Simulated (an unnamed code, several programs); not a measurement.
KLaSe2, ordered on the rocksalt lattice (R-3m) with 4 atoms a cell, relaxed with PBE in the unnamed code (plane waves, PAW): it is trigonal, R-3m (No. 166); a = 4.451 Å, c = 22.982 Å in the conventional setting, 32.87 Å³ an atom. K is surrounded by 6 Se at 3.39 Å; La is surrounded by 6 Se at 3.04 Å; Se is surrounded by 3 La at 3.04 Å and 3 K at 3.39 Å. The cell was then scaled with its shape and fractional coordinates held, which makes it stiffer than a relaxed compression. All values are calculated for a non-magnetic cell, which may be hypothetical.

```
V (Å³/atom)  E (meV/atom)
     30.894         17.24
     32.866          0.00
     33.852          3.40
     34.838         13.27
```

Q: Pass a cubic E = c₀ + c₁u + c₂u² + c₃u³, with u = V − 33.112 Å³, through these points.

A: c₀ = 0.18, c₁ = +1.670, c₂ = 3.774, c₃ = -0.2013 (meV and Å³).

Q: Where is the minimum, and what bulk modulus follows?

A: dE/du = 0 at u = -0.217, so V₀ = 32.89 Å³. B = V₀ d²E/dV² = 32.89 × (2c₂ + 6c₃u) = 32.89 × 7.811 = 257 meV/Å³, and 1 meV/Å³ is 0.16022 GPa: 41 GPa. A third-order Birch-Murnaghan fit to all five points gives 32.89 Å³ and 41 GPa.

Q: Predict the energy and the pressure at the withheld volume, 31.880 Å³.

A: With u = -1.232: E ≈ 4.23 meV and P = −dE/dV ≈ +1.37 GPa. The run gives 4.18 meV and, from its stress, +1.36 GPa.

Time and hardware: 5 of the runs behind this (PBE single point; inputs of 4 atoms) took 3.6 to 4.5 s of wall time each (median 3.9 s), on 2 threads of Arm Neoverse V2. Launch command: `dft run input.yaml --threads 2 --pin off --max-ram 2764MiB --backend cpu --events-out ev --progress --plain --runs-dir out`. The hosts were shared with other jobs. The unnamed code was a development build.
